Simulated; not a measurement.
Molecular dynamics on a 2×2×2 supercell (24 atoms) of Mg₂Ge (antifluorite), relaxed with r2SCAN. Forces come from PBEsol: a Nosé-Hoover thermostat at fixed volume, 2200 K, steps of 1 fs. Spin polarisation is off, nuclei are classical, and the run is far too short for thermal averages.

```yaml
crystal:
  lattice:
    - [0.0, 6.3662024729, 6.3662024729]
    - [6.3662024729, 0.0, 6.3662024729]
    - [6.3662024729, 6.3662024729, 0.0]
  atoms:
    - { symbol: Ge, position: [0.0, 0.0, 0.0] }
    - { symbol: Mg, position: [0.125, 0.125, 0.125] }
    - { symbol: Mg, position: [0.375, 0.375, 0.375] }
    - { symbol: Ge, position: [0.0, 0.0, 0.5] }
    - { symbol: Mg, position: [0.125, 0.125, 0.625] }
    - { symbol: Mg, position: [0.375, 0.375, 0.875] }
    - { symbol: Ge, position: [0.0, 0.5, 0.0] }
    - { symbol: Mg, position: [0.125, 0.625, 0.125] }
    - { symbol: Mg, position: [0.375, 0.875, 0.375] }
    - { symbol: Ge, position: [0.0, 0.5, 0.5] }
    - { symbol: Mg, position: [0.125, 0.625, 0.625] }
    - { symbol: Mg, position: [0.375, 0.875, 0.875] }
    - { symbol: Ge, position: [0.5, 0.0, 0.0] }
    - { symbol: Mg, position: [0.625, 0.125, 0.125] }
    - { symbol: Mg, position: [0.875, 0.375, 0.375] }
    - { symbol: Ge, position: [0.5, 0.0, 0.5] }
    - { symbol: Mg, position: [0.625, 0.125, 0.625] }
    - { symbol: Mg, position: [0.875, 0.375, 0.875] }
    - { symbol: Ge, position: [0.5, 0.5, 0.0] }
    - { symbol: Mg, position: [0.625, 0.625, 0.125] }
    - { symbol: Mg, position: [0.875, 0.875, 0.375] }
    - { symbol: Ge, position: [0.5, 0.5, 0.5] }
    - { symbol: Mg, position: [0.625, 0.625, 0.625] }
    - { symbol: Mg, position: [0.875, 0.875, 0.875] }
kpoints:
  mp_grid: { grid: [2, 2, 2] }
hamiltonian:
  xc: pbesol
scf:
  occupations: { method: fermi_dirac, width: 0.19 }
md:
  ensemble: nvt_nose_hoover
  temperature: 2200
  timestep: 1.0
  n_steps: 30
  initial_velocities: maxwell_boltzmann
  seed: 4543
```

Run as `dft run input.yaml --threads 4 --pin off --max-ram 3686MiB --backend cpu --events-out ev --progress --plain --runs-dir out`. It ended after 7.6 min on 4 threads of AMD EPYC (Zen 3) (shared host), load about 0.9 per core; peak host memory 2.4 GiB.

```tsv
step	t (fs)	T (K)	free energy F from step 0 (meV/atom)	kinetic energy (meV/atom)	largest force (eV/Å)
0	0	2200	0.0	272.5	0.00
1	1	2197	0.4	272.1	0.11
2	2	2188	1.5	271.0	0.22
3	3	2172	3.4	269.1	0.34
4	4	2151	6.1	266.4	0.47
5	5	2123	9.5	263.0	0.60
6	6	2089	13.7	258.8	0.74
7	7	2050	18.7	253.9	0.89
8	8	2004	24.3	248.3	1.05
9	9	1953	30.6	242.0	1.21
10	10	1897	37.6	235.0	1.39
11	11	1836	45.1	227.5	1.56
12	12	1771	53.3	219.4	1.75
13	13	1702	61.9	210.8	1.93
14	14	1629	70.9	201.9	2.12
15	15	1554	80.3	192.5	2.31
16	16	1477	89.9	183.0	2.50
17	17	1399	99.6	173.3	2.68
18	18	1321	109.4	163.6	2.86
19	19	1243	119.2	153.9	3.03
20	20	1166	128.8	144.5	3.18
```

The temperature goes from 2200 K to 1166 K in 20 fs. The thermostat hasn't had time to restore it. The atoms start on their lattice sites with kinetic energy alone, so much of it first passes into potential energy. By the last step the atoms have moved 0.22 Å in the root mean square, the drift of the whole cell taken out, 0.34 Å at most. The job's limit cut the run after 20 of 30 steps.

Positions (Å) and forces (eV/Å) at step 20:
```
Ge  -0.139   0.009  -0.012     1.441  -0.524   1.139
Mg   1.378   1.739   1.721     0.680  -0.973  -0.437
Mg   4.947   4.936   4.899    -0.590  -0.436  -1.028
Ge   3.106   2.982   0.075     0.212   0.983  -0.173
Mg   4.833   4.512   1.657    -0.651   0.985  -0.550
Mg   8.206   8.029   4.947    -1.065  -1.085  -1.158
Ge   3.327  -0.008   3.194    -0.600  -0.108   0.094
Mg   4.741   1.374   5.030    -0.227   1.072  -1.300
Mg   7.767   4.890   8.144     0.662  -0.155  -0.295
Ge   6.365   3.200   3.152    -0.221  -0.875   0.673
Mg   7.940   4.699   4.542     0.627   0.626   1.194
Mg  11.034   8.101   7.941     0.107  -0.277  -0.328
Ge  -0.136   3.137   3.173     1.075   1.827  -0.350
Mg   1.785   4.693   4.948    -1.641   2.079  -1.761
Mg   4.721   7.918   7.901     0.065  -0.281   0.166
Ge   3.406   6.417   3.015    -0.882  -0.474   0.772
Mg   5.000   8.063   4.554    -1.319  -1.265   1.538
Mg   8.053  10.929   8.092    -0.329   1.216  -0.337
Ge   3.042   3.325   6.283     2.234  -1.241   1.585
Mg   4.690   4.769   7.782     0.326   0.302   0.784
Mg   7.950   8.093  11.184    -0.074  -0.978  -0.267
Ge   6.400   6.404   6.364     0.390   0.219   0.000
Mg   7.874   7.983   7.939     0.257  -0.310   0.339
Mg  11.222  11.127  11.245    -0.477  -0.329  -0.300
```
